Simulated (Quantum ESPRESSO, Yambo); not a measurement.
# Excitons of MgO (Periclase) on ever denser meshes, part 3 of 4

How far does the k mesh set the exciton binding of MgO (Periclase)?

Quantum ESPRESSO 7.5 and Yambo 5.3.0; PBE and many-body steps on it, plane waves. Known limits of the many-body steps: not at the basis limit; coarse k mesh; bindings not settled in the k mesh.

So far. Step 8 (Triplet (no exchange term)): The lowest triplet lies at 5.713 eV; without spin-orbit coupling triplets are dark, so no spectrum is read. Step 9 (Empty states on the mesh, 6×6×6 mesh, 16 bands): On this mesh the gap is 4.733 eV.

The database entry behind the starting cell differs from later determinations by our own check (about 0.1 % long), so it need not match the best structure at ambient conditions.

**11. k mesh (6×6×6)**

This step: Bethe-Salpeter equation on PBE with a scissors shift, plane waves, norm-conserving pseudopotentials.

Input file bse6.in:

```
optics
bss
bse
em1s
dipoles
rim_cut
RandQpts= 1000000
RandGvec= 1 RL
Chimod= "HARTREE"
BSKmod= "SEX"
BSEmod= "resonant"
BSSmod= "d"
BSENGexx= 20 Ry
BSENGBlk= 4 Ry
% BSEQptR
 1 | 1 |
%
% BSEBands
 6 | 9 |
%
% BEnRange
 0 | 9 | eV
%
% BDmRange
 0.1 | 0.1 | eV
%
BEnSteps= 181
% BLongDir
 1 | 0 | 0 |
%
% BndsRnXs
 5 | 16 |
%
NGsBlkXs= 4 Ry
% LongDrXs
 1 | 1 | 1 |
%
% KfnQP_E
 2.149 | 1.0 | 1.0 |
%
WRbsWF
FFTGvecs= 34 Ry
```

The run is started by

```
$ OMP_NUM_THREADS=1 mpirun -n 4 yambo -F bse6.in -J bse6 -C bse6 > bse6.log
```

Output:

```text
 Yambo, version 5.3.0

 [02] CORE Variables Setup
 =========================

  [... cell, symmetries and grids as in the set-up ...]

  [02.05] Energies & Occupations
  ==============================

  [X] === General ===
  [X] Electronic Temperature                        :  0.000000  0.000000 [eV K]
  [X] Bosonic    Temperature                        :  0.000000  0.000000 [eV K]
  [X] Finite Temperature mode                       : no
  [X] El. density                                   :  0.85343E+24 [cm-3]
  [X] Fermi Level                                   :  8.010858 [eV]

  [X] === Gaps and Widths ===
  [X] Conduction Band Min                           :  4.733020 [eV]
  [X] Valence Band Max                              :  0.000000 [eV]
  [X] Filled Bands                                  :   8
  [X] Empty Bands                                   :   9  16
  [X] Direct Gap                                    :  4.733020 [eV]
  [X] Direct Gap localized at k                     :  1
  [X] Indirect Gap                                  :  4.733020 [eV]
  [X] Indirect Gap between kpts                     :  1  1
  [X] Last valence band width                       :  1.645950 [eV]
  [X] 1st conduction band width                     :  5.872061 [eV]

 [03] Transferred momenta grid and indexing
 ==========================================

 [BZ sampling] Q-grid is User defined and/or read from the database

 IBZ Q-points                                      :  16
 BZ  Q-points                                      :  216

 K/Q-points units:
 rlu = crystal or reduced units; cc = cartesian coordinates; iku = interal k-units

 Q [ 1]         [rlu]:  0.000000  0.000000  0.000000
 Q [ 2]         [rlu]:  0.72302E-17 -0.20525E-16  0.16667
[...]

 [11] Game Over & Game summary
```

4 MPI ranks of Arm Neoverse V1, shared host.

Numbers from this step:

```
transitions in the window                                      : 648
direct gap of the transition levels                            : 6.882 eV
lowest state                                                   : 6.096 eV
first strong exciton (over a fiftieth of the strongest listed) : 6.096 eV
binding of the lowest state below the direct gap               : 0.7860 eV
Coulomb term of one mesh cell                                  : 0.8506 eV
```

The binding is 0.92 times the screened Coulomb term of one mesh cell (0.85 eV), so it is not shown settled.

The lowest state lies at 6.096 eV, 0.786 eV under the direct gap.

The ε₂ has structure finer than the step of the table below, so its rows give means over 0.25 eV, whole bins alone (the curve runs from 0 to 9 eV). Peaks (eV: height): BSE 6.100: 4.56, 7.400: 12.8, 8.350: 3.20; no electron-hole interaction 6.900: 1.47, 8.450: 4.85.

Field along x; broadening 0.1 eV; transition window only. Limits: finite bands, cutoff and mesh; exciton not shown settled in the k mesh. Table of ε₂ by photon energy; means over each step:

| photon energy (eV) | BSE | no electron-hole interaction |
| --- | --- | --- |
| 0.25 | 0.00791 | 0.00484 |
| 0.50 | 0.00844 | 0.00509 |
| 0.75 | 0.00902 | 0.00535 |
| 1.00 | 0.00967 | 0.00564 |
| 1.25 | 0.0104 | 0.00596 |
| 1.50 | 0.0112 | 0.00630 |
| 1.75 | 0.0121 | 0.00668 |
| 2.00 | 0.0132 | 0.00709 |
| 2.25 | 0.0144 | 0.00755 |
| 2.50 | 0.0158 | 0.00806 |
| 2.75 | 0.0175 | 0.00862 |
| 3.00 | 0.0194 | 0.00926 |
| 3.25 | 0.0217 | 0.00997 |
| 3.50 | 0.0245 | 0.0108 |
| 3.75 | 0.0280 | 0.0117 |
| 4.00 | 0.0325 | 0.0128 |
| 4.25 | 0.0384 | 0.0141 |
| 4.50 | 0.0464 | 0.0156 |
| 4.75 | 0.0580 | 0.0175 |
| 5.00 | 0.0764 | 0.0198 |
| 5.25 | 0.110 | 0.0229 |
| 5.50 | 0.185 | 0.0271 |
| 5.75 | 0.467 | 0.0333 |
| 6.00 | 2.59 | 0.0439 |
| 6.25 | 1.85 | 0.0662 |
| 6.50 | 0.483 | 0.140 |
| 6.75 | 0.453 | 0.707 |
| 7.00 | 0.897 | 0.781 |
| 7.25 | 4.59 | 0.179 |
| 7.50 | 8.07 | 0.129 |
| 7.75 | 1.48 | 0.161 |
| 8.00 | 0.777 | 0.301 |
| 8.25 | 1.87 | 1.21 |
| 8.50 | 1.74 | 3.41 |
| 8.75 | 1.48 | 0.866 |

The window of bands is narrower than in the first exciton run, so this row is not like for like with it.

**12. Triplet (no exchange term)**

bse7.in, as its differences from bse6.in of step 11:

```diff
@@ -12,3 +12,3 @@
 BSSmod= "d"
-BSENGexx= 20 Ry
+BSENGexx= 1 RL
 BSENGBlk= 4 Ry
```

The run is started by

```
$ OMP_NUM_THREADS=1 mpirun -n 4 yambo -F bse7.in -J bse7,bse6_W -C bse7 > bse7.log
```

Output:

```text
 Yambo, version 5.3.0

 [02] CORE Variables Setup
 =========================

  [... cell, symmetries and grids as in the set-up ...]

  [02.05] Energies & Occupations
  ==============================

  [X] === General ===
  [X] Electronic Temperature                        :  0.000000  0.000000 [eV K]
  [X] Bosonic    Temperature                        :  0.000000  0.000000 [eV K]
  [X] Finite Temperature mode                       : no
  [X] El. density                                   :  0.85343E+24 [cm-3]
[...]

 [11] Game Over & Game summary
[key lines of the parts left out:]
```

The lowest triplet lies at 6.050 eV; without spin-orbit coupling triplets are dark, so no spectrum is read.

**13. Empty states on the mesh, 8×8×8 mesh, 16 bands**

This step: Quantum ESPRESSO 7.5; DFT, PBE, plane waves, norm-conserving pseudopotentials.

Input file pw.in:

```
&control
  calculation = 'nscf'
  prefix = 'x'
  outdir = 'o'
  pseudo_dir = 'pseudo'
/
&system
  ibrav = 0
  nat = 2
  ntyp = 2
  ecutwfc = 76.0
  nbnd = 16
  force_symmorphic = .true.
/
&electrons
  conv_thr = 1e-9
  electron_maxstep = 80
  diago_full_acc = .true.
  diago_thr_init = 5e-6
/
ATOMIC_SPECIES
  Mg 24.305 Mg.upf
  O 15.999 O.upf
CELL_PARAMETERS angstrom
  -0.0000000000 2.1085000000 2.1085000000
  2.1085000000 0.0000000000 2.1085000000
  2.1085000000 2.1085000000 0.0000000000
ATOMIC_POSITIONS crystal
  Mg 0.0000000000 0.0000000000 0.0000000000
  O 0.5000000000 0.5000000000 0.5000000000
K_POINTS automatic
  8 8 8 0 0 0
```

The run is started by

```
$ OMP_NUM_THREADS=1 mpirun -n 4 pw.x -nk 4 -in pw.in > pw.out
```

Output:

```text
[banner, memory and clock lines left out]
Program PWSCF v.7.5 starts

     Atomic positions and unit cell read from directory:
     o/x.save/

     Message from routine setup:
     using ibrav=0 with symmetry is DISCOURAGED, use correct ibrav instead

     G-vector sticks info

     bravais-lattice index     =            0
     lattice parameter (alat)  =       5.6349  a.u.
     unit-cell volume          =     126.5166 (a.u.)^3
     number of atoms/cell      =            2
     number of atomic types    =            2
     number of electrons       =        16.00
[...]
k = 0.0884 0.0884-0.0884 (  1423 PWs)   bands (ev):

   -64.3623 -31.1257 -31.1147 -31.1147  -8.9927   7.0681   7.9110   7.9110
    13.6509  22.2184  24.2970  24.2970  28.6700  28.6700  29.8769  32.5014

          k = 0.1768 0.1768-0.1768 (  1405 PWs)   bands (ev):

   -64.3593 -31.1550 -31.1176 -31.1176  -8.5598   5.3798   7.6807   7.6807
    15.0976  20.6247  24.7407  24.7407  28.2672  28.2672  30.0156  35.9115

          k = 0.2652 0.2652-0.2652 (  1423 PWs)   bands (ev):

     [... further k-points ...]

     highest occupied, lowest unoccupied level (ev):     8.0109   12.7439

     XML data file, pseudopotentials, collected wavefunctions
```

Wall time 1.3 s (4 MPI ranks); peak memory 0.05 GiB; 4.9 s of CPU time.

This step gave:

```
gap                                                           : 4.733 eV
k of the valence top                                          : 0, 0, 0
k of the conduction bottom                                    : 0, 0, 0
least direct gap                                              : 4.733 eV
k points computed                                             : 29
lowest point of the top converged band, above the valence top : 24.25 eV
```

On this mesh the gap is 4.733 eV.

**14. Conversion and set-up**

This step: Yambo 5.3.0; conversion and set-up on PBE, plane waves, norm-conserving pseudopotentials.

The run is started by

```
$ (cd o/x.save; p2y > p2y.log; mv SAVE ../..); yambo > setup.log
```

Output:

```text
 Yambo, version 5.3.0

 [02] CORE Variables Setup
 =========================

  [02.01] Unit cells
  ==================

  Cell kind             :  FCC
  Atoms in the cell     :  Mg  O
  number of Mg atoms    :  1
  number of O  atoms    :  1

  List of atomic masses
  Mass of Mg    :  24.30500
  Mass of O     :  15.99900

  List of atomic coordinates    : [cc]
  Mg1       :  0.000000  0.000000  0.000000  order 1
  O1       :  3.984488  3.984488  3.984488  order 2

  Alat factors          :  3.984488  3.984488  3.984488 [a.u.]
  Direct lattice volume :  126.5166 [a.u.]
[...]
Q [ 1]         [rlu]:  0.000000  0.000000  0.000000
 Q [ 2]         [rlu]:  0.76839E-18  0.76839E-18  0.12500
 Q [ 3]         [rlu]:  0.15368E-17  0.15368E-17  0.25000
[...]
Q [ 8]         [rlu]:  0.33016E-16  0.12500      0.37500
 Q [ 9]         [rlu]:  0.18382E-16  0.12500      0.50000
 Q [10]         [rlu]: -0.30736E-17  0.12500     -0.37500
     [... 17 further rows ...]
 Q [28]         [rlu]:  0.125000 -0.500000 -0.375000
 Q [29]         [rlu]:  0.250000 -0.500000 -0.250000

  [03.01] X indexes
  =================

   [03.01.01] Sigma indexes
   ========================

 [06] Game Over & Game summary
```

**15. k mesh (8×8×8)**

This step: Bethe-Salpeter equation on PBE with a scissors shift, plane waves, norm-conserving pseudopotentials.

bse9.in, as its differences from bse7.in of step 12:

```diff
@@ -12,3 +12,3 @@
 BSSmod= "d"
-BSENGexx= 1 RL
+BSENGexx= 20 Ry
 BSENGBlk= 4 Ry
@@ -18,3 +18,3 @@
 % BSEBands
- 6 | 9 |
+ 6 | 10 |
 %
```

The run is started by

```
$ OMP_NUM_THREADS=1 mpirun -n 4 yambo -F bse9.in -J bse9 -C bse9 > bse9.log
```

Output:

```text
 Yambo, version 5.3.0

 [02] CORE Variables Setup
 =========================

  [... cell, symmetries and grids as in the set-up ...]

  [02.05] Energies & Occupations
  ==============================

  [X] === General ===
  [X] Electronic Temperature                        :  0.000000  0.000000 [eV K]
  [X] Bosonic    Temperature                        :  0.000000  0.000000 [eV K]
  [X] Finite Temperature mode                       : no
  [X] El. density                                   :  0.85343E+24 [cm-3]
[...]
[08.01.04] Independent Particles properties @q1
   ===============================================

   ==========================================================

   [BSE] Exchange components :  229
   [BSE] Correlation components :   27  229

    [08.01.05.01] Screened interaction header I/O
    =============================================

    [08.01.05.02] Main kernel loop
    ==============================

    [08.01.05.03] Wave-Function Phases
    ==================================

    [BSE] WF phases found       :  43.36207 [o/o]

   [08.01.06] BSE solver(s) @q1
   ============================

   [08.01.07] Diago Solver @q1
   ===========================

 [11] Game Over & Game summary
```

Numbers from this step:

```yaml
transitions_in_the_window: 3072
direct_gap_of_the_transition_levels: 6.882 eV
lowest_state: 6.262 eV
first_strong_exciton_over_a_fiftieth_of_the_strongest_listed: 6.262 eV
binding_of_the_lowest_state_below_the_direct_gap: 0.6197 eV
coulomb_term_of_one_mesh_cell: 0.6405 eV
```

The binding is 0.97 times the screened Coulomb term of one mesh cell (0.64 eV), so it is not shown settled.

The lowest state lies at 6.262 eV, 0.620 eV under the direct gap.

The window of bands is narrower than in the first exciton run, so this row is not like for like with it.

The program warns that the window of bands cuts a degenerate level, which breaks the symmetry of states and spectrum.

**16. Triplet (no exchange term)**

bse10.in, as its differences from bse9.in of step 15:

```diff
@@ -12,3 +12,3 @@
 BSSmod= "d"
-BSENGexx= 20 Ry
+BSENGexx= 1 RL
 BSENGBlk= 4 Ry
```

The run is started by

```
$ OMP_NUM_THREADS=1 mpirun -n 4 yambo -F bse10.in -J bse10,bse9_W -C bse10 > bse10.log
```

Output:

```text
 Yambo, version 5.3.0

 [02] CORE Variables Setup
 =========================

  [... cell, symmetries and grids as in the set-up ...]

  [02.05] Energies & Occupations
  ==============================

  [X] === General ===
  [X] Electronic Temperature                        :  0.000000  0.000000 [eV K]
  [X] Bosonic    Temperature                        :  0.000000  0.000000 [eV K]
  [X] Finite Temperature mode                       : no
  [X] El. density                                   :  0.85343E+24 [cm-3]
[...]
[06] Dipoles
 ============

  [06.01] Setup: observables and procedures
  =========================================

  [WARNING] [r,Vnl^pseudo] included in position and velocity dipoles.

  [WARNING] In case H contains other non local terms, these are neglected

 [07] Static Dielectric Matrix
 =============================

    [08.01.05.02] Main kernel loop
    ==============================

    [08.01.05.03] Wave-Function Phases
    ==================================

    [BSE] WF phases found       :  43.36207 [o/o]

   [08.01.06] BSE solver(s) @q1
   ============================

   [08.01.07] Diago Solver @q1
   ===========================

 [11] Game Over & Game summary
```

Hardware: 4 MPI ranks.

The lowest triplet lies at 6.220 eV; without spin-orbit coupling triplets are dark, so no spectrum is read.

The program warns that the window of bands cuts a degenerate level, which breaks the symmetry of states and spectrum.

**17. Empty states on the mesh, 10×10×10 mesh, 16 bands**

This step: Quantum ESPRESSO 7.5; DFT, PBE, plane waves, norm-conserving pseudopotentials.

Changes to pw.in since step 13:

```diff
@@ -31,2 +31,2 @@
 K_POINTS automatic
-  8 8 8 0 0 0
+  10 10 10 0 0 0
```

The run is started by

```
$ OMP_NUM_THREADS=1 mpirun -n 4 pw.x -nk 4 -in pw.in > pw.out
```

Output:

```text
[banner, memory and clock lines left out]
Program PWSCF v.7.5 starts

     Atomic positions and unit cell read from directory:
     o/x.save/

     Message from routine setup:
     using ibrav=0 with symmetry is DISCOURAGED, use correct ibrav instead

     G-vector sticks info

     bravais-lattice index     =            0
     lattice parameter (alat)  =       5.6349  a.u.
     unit-cell volume          =     126.5166 (a.u.)^3
     number of atoms/cell      =            2
     number of atomic types    =            2
     number of electrons       =        16.00
[...]
k = 0.0707 0.0707-0.0707 (  1423 PWs)   bands (ev):

   -64.3627 -31.1214 -31.1143 -31.1143  -9.0516   7.3673   7.9455   7.9455
    13.3671  22.6582  24.1827  24.1827  28.9240  28.9240  29.3808  32.3109

          k = 0.1414 0.1414-0.1414 (  1414 PWs)   bands (ev):

   -64.3606 -31.1423 -31.1164 -31.1164  -8.7546   6.0598   7.7796   7.7796
    14.5592  21.1073  24.6372  24.6372  28.1998  28.1998  30.2678  34.3037

          k = 0.2121 0.2121-0.2121 (  1405 PWs)   bands (ev):

     [... further k-points ...]

     highest occupied, lowest unoccupied level (ev):     8.0109   12.7439

     XML data file, pseudopotentials, collected wavefunctions
```

The job ended after 1.5 s (4 MPI ranks; peak memory 0.05 GiB; 5.9 s of CPU time).

Numbers from this step:

* gap: 4.733 eV
* k of the valence top: 0, 0, 0
* k of the conduction bottom: 0, 0, 0
* least direct gap: 4.733 eV
* k points computed: 47
* lowest point of the top converged band, above the valence top: 24.25 eV

On this mesh the gap is 4.733 eV.

**18. Conversion and set-up**

This step: Yambo 5.3.0; conversion and set-up on PBE, plane waves, norm-conserving pseudopotentials.

The run is started by

```
$ (cd o/x.save; p2y > p2y.log; mv SAVE ../..); yambo > setup.log
```

Output:

```text
 Yambo, version 5.3.0

 [02] CORE Variables Setup
 =========================

  [02.01] Unit cells
  ==================

  Cell kind             :  FCC
  Atoms in the cell     :  Mg  O
  number of Mg atoms    :  1
  number of O  atoms    :  1

  List of atomic masses
  Mass of Mg    :  24.30500
  Mass of O     :  15.99900

  List of atomic coordinates    : [cc]
  Mg1       :  0.000000  0.000000  0.000000  order 1
  O1       :  3.984488  3.984488  3.984488  order 2

  Alat factors          :  3.984488  3.984488  3.984488 [a.u.]
  Direct lattice volume :  126.5166 [a.u.]
[...]
Q [ 1]         [rlu]:  0.000000  0.000000  0.000000
 Q [ 2]         [rlu]:  0.36610E-17 -0.10217E-16  0.10000
 Q [ 3]         [rlu]: -0.28323E-17 -0.28323E-17  0.20000
[...]
Q [ 8]         [rlu]:  0.14323E-16  0.10000      0.20000
 Q [ 9]         [rlu]:  0.28647E-16  0.10000      0.30000
 Q [10]         [rlu]:  0.59059E-17  0.10000      0.40000
     [... 35 further rows ...]
 Q [46]         [rlu]:  0.200000  0.400000 -0.300000
 Q [47]         [rlu]:  0.200000 -0.500000 -0.300000

  [03.01] X indexes
  =================

   [03.01.01] Sigma indexes
   ========================

 [06] Game Over & Game summary
```

Hardware: 1 MPI rank.

(Part 3 of 4 ends here.)

[Paths, hosts, dates, memory and timing lines, banners, echoed tables and standing remarks are left out of the program output.]

[Logs are printed without paths, hosts, clocks, repeated set-up lines and the standing remarks that a program may print on its own settings, such as how far it seeks lower states.]

[Runs of the session that timed out or met a known fault of the program may be left out.]

[Hosts, paths, dates, database ids (printed as entryN), source tags and the programs' standing remarks are cut or masked in the printed files.]
